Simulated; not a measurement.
All numbers below come from DFT PBE, scalar-relativistic, plane waves, PAW. Settings: cutoff 420 eV, Γ-centred meshes spaced at most about 0.3 Å⁻¹ (2π included), Gaussian smearing. No spin polarisation.

These are static total energies at zero pressure.

Compare these two cells of PN, each relaxed at this level.

A.

Space group Imm2 (No. 44). a = 2.704 Å, b = 13.272 Å, c = 4.167 Å, α = 90.00°, β = 90.00°, γ = 90.00°
```json
{"atom": "P", "site": "4d", "symmetry": "m..", "x": "0.5000", "y": "0.1783", "z": "0.0676"}
{"atom": "N", "site": "4d", "symmetry": "m..", "x": "0.5000", "y": "0.2873", "z": "0.8011"}
```

B.

Space group P2_1/c (No. 14). a = 3.495 Å, b = 6.057 Å, c = 4.468 Å, α = 90.00°, β = 120.61°, γ = 90.00°
```csv
atom,site,symmetry,x,y,z
P,4e,1,0.8619,0.9370,0.6667
N,4e,1,0.8814,0.8343,0.0375
```

Problem. Which form is favoured at zero pressure, and by what margin per atom?

Solution. A is lower, by 106 meV/atom. A has space group Imm2 (No. 44), 18.7 Å³/atom and a gap of 1.48 eV on its mesh; B has space group P2_1/c (No. 14), 10.2 Å³/atom and a gap of 1.04 eV. B holds P–P chains (shortest 2.28 Å); in A the shortest P–P distance is 2.70 Å, near bonding range too. In A, P is surrounded by 3 N at 1.73–1.82 Å; around N lie 3 P at 1.73–1.82 Å. In B, around P lie 3 N at 1.74–1.81 Å and 2 P at 2.28–2.32 Å; N is surrounded by 3 P at 1.74–1.81 Å. Origin: A, invented; B, invented, then shaken at random and relaxed again.

No dispersion correction is applied, so the spacing and binding between layers, chains or molecules are poorly described (Imm2), and this can change margins and order among such cells. Kohn–Sham gaps at this level usually fall short of measured ones. Cells relaxed within their symmetry can be saddle points.
